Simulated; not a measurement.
## Calculated with an electronic-structure code: HfBr2, settings compared

input.yaml:

```yaml
crystal:
  lattice:
    - [0.0, 3.59632, 0.0]
    - [3.76243, -1.79816, 0.0]
    - [0.200716, 1.79816, -6.294089]
  atoms:
    - { symbol: Hf, position: [0.0, 0.0, 0.0] }
    - { symbol: Br, position: [0.5048, 0.7802, 0.7706] }
    - { symbol: Br, position: [0.4952, 0.2198, 0.2294] }
  symmetry: { tolerance: 0.0003 }
kpoints:
  mp_grid: { grid: [6, 6, 6], shift: [0, 0, 0] }
magnetization:
  spin_polarized: false
scf:
  occupations: { method: fermi_dirac }
hamiltonian:
  pseudopotentials: { kind: paw }
  xc: r2scan
basis:
  ecutwfc: 500
output:
  forces: true
  stress: true
  eigenvalues: true
  write_density: true
  write_potential: true
  elf: true
  volumetric_format: npy
```

The command:

```bash
dft run input.yaml --threads 1 --pin off --max-ram 2560MiB --backend cpu --events-out ev --progress --plain --runs-dir out
```

Origin of the cell: a known structure type with other elements, at an estimated volume, so it need not be a known compound.

The smearing width isn't typed, so it takes its default of 0.1 eV.

Output of this run (shortened):

```
Pseudopotentials: kind: paw
Pseudopotential: Hf, paw, valence charge 26, recommended cutoff 500 eV (meta_gga), Hf.paw
Pseudopotential: Br, paw, valence charge 7, recommended cutoff 500 eV (meta_gga), Br.paw
Functional definition: r2SCAN
  exchange = r2scan_x(k0 = k0, k1 = k1, a1 = a1)
  correlation = r2scan_c
Crystal: 3 atoms, lattice volume = 85.165 Å³
Basis set: ecut = 500 eV, 2161 PW (Γ), exchange–correlation on 108×128×192 points (64 copies of the dense FFT grid, shifted against one another)
Bands: 24, of which v1, the nominal top of the filled ones, is band 20 counted from 1 (19 counted from 0)
Symmetry: 4 space group operations
Space group: C2/m (ITA 12), of the structure as read, at distance tolerance 1.3e-3 Å
[… 7 lines left out …]
Initial density: superposition of atomic densities (neutral atoms: chi_scale 0, normalization atom), corrected by the library's trained network
Functional: x = r2scan, c = r2scan; τ floored in thin density (d = 2e-4 eV/Å³)
SCF iter   1: F=—  HF=-21319.873274 eV  Δρ=8.40e-3  dr2=7.68e-2  dr2_τ=4.00e-2
SCF iter   2: F=—  HF=-21319.996177 eV  Δρ=6.99e-3  dr2=4.33e-2  dr2_τ=5.50e-3
SCF iter   3: F=—  HF=-21319.948191 eV  Δρ=2.49e-3  dr2=7.94e-3  dr2_τ=2.67e-4
SCF iter   4: F=—  HF=-21319.949846 eV  Δρ=8.76e-4  dr2=1.17e-3  dr2_τ=4.48e-5
SCF iter   5: F=—  HF=-21319.949745 eV  Δρ=2.84e-4  dr2=6.92e-5  dr2_τ=3.13e-6
SCF iter   6: F=—  HF=-21319.949798 eV  Δρ=9.49e-5  dr2=1.11e-5  dr2_τ=3.54e-7
SCF iter   7: F=—  HF=-21319.949802 eV  Δρ=2.54e-5  dr2=5.39e-7  dr2_τ=2.52e-8
SCF iter   8: F=-21319.949803 eV  HF=-21319.949803 eV  Δρ=5.89e-6  dr2=2.97e-8  dr2_τ=2.90e-9
SCF 1 converged in 8 iterations: F = -21319.949803 eV  dr2 = 2.97e-8
SCF converged after 8 iterations
Free energy (F): -21319.949803 eV
Harris-Foulkes:  -21319.949803 eV  (|F-HF|=6.87e-9)
Internal energy: -21319.863735 eV  (E = F + TS)
E sigma→0 (E₀):  -21319.906769 eV
Entropy (-TS):   -0.086067 eV (-28.689 meV/atom)
Fermi energy:    9.956399 eV
--- Per-component energies (eV) ---
  E_band       = -282.088642
  E_kinetic    = 701.646869
  E_local      = -9063.944228  (includes V_loc(G=0)·N_el)
  E_nonlocal   = -1107.606902
  E_hartree    = 4143.044957
  E_xc         = -786.556117
  E_vxc        = -524.706629  (∫ρ·V_xc dr)
  E_paw        = -11492.756056  (= ΣΔE_a)
  E_vpaw       = 1400.436987  (= ΣTr[D̂ρ^β])
  E_aug_tail   = -0.000001  (compensation charges beyond the density's cutoff)
  E_vtau       = 25.982440  (kinetic-family band-sum trace: ∫τ·v_τ [+ j·A + Jᵃ·Aᵃ] dr)
  E_ewald      = -3713.697390
  E_core_change = 0.005134  (= ΣΔE_core)
  E_smearing   = -0.086067  (= −TS)
  Σ components = -21319.949803   (vs F -21319.949803, Δ=0.00e0)
--- Forces (eV/Å), atoms counted from 1 ---
  atom   1  Hf     0.000000     0.000000     0.000000
  atom   2  Br    -1.931884     0.000000     2.977242
  atom   3  Br     1.931884    -0.000000    -2.977242
  max |Σ_I F_I| component: 2.22e-16 eV/Å
--- Stress (GPa, compression-positive) ---
        0.968306       0.000000     -10.525514
        0.000000      14.953618       0.000000
      -10.525515       0.000000      15.953982
  P = ⅓ Tr σ = 10.6253 GPa (106.253 kbar)
```

The same input was run again with these changes:

1. `accuracy` default → high; `basis.ecutrho_ratio` default → 6
2. `kpoints.mp_grid.grid` [6, 6, 6] → [4, 4, 4]; `scf.mixing.preconditioner` default → ldos
3. `scf.convergence.dr2_threshold` default → 1.0e-09; `hamiltonian.pseudopotentials` { kind: paw } → { kind: nc, accuracy: standard }
4. `scf.initial_density.chi_scale` default → 0.3; `kpoints.mp_grid.grid` [6, 6, 6] → [9, 9, 9]

| run | end | SCF iterations | P (GPa) | max force component (eV/Å) | moment (μB) | ΔE(σ→0) (meV/atom) |
| --- | --- | --- | --- | --- | --- | --- |
| base | converged | 8 | 10.63 | 2.977 | – | 0 |
| 1 | converged | 12 | 10.63 | 2.977 | – | 0.00 |
| 2 | converged | 8 | 10.26 | 2.878 | – | -26.05 |
| 3 | converged | 9 | 9.85 | 2.804 | – | – |
| 4 | converged | 11 | 10.52 | 2.972 | – | -18.44 |

Energies are compared only where functional, datasets, charge and starting cell are the same.

Not properties of the system: run 2 (too coarse or loose: `kpoints.mp_grid.grid` = [4, 4, 4]).

Caveats of the base run: no moments, though an odd count or open d shells may carry them; no spin-orbit coupling, though heavy elements are present; the k mesh is coarse if the cell is a metal.

Run 3: the cutoff lies below the datasets' advice; the norm-conserving files were made for PBE, not for this functional.

The base run took 14 s on 1 thread of Intel(R) Xeon(R) 6975P-C (Granite Rapids) (shared host), peak memory 0.77 GiB, from the program's own first density.
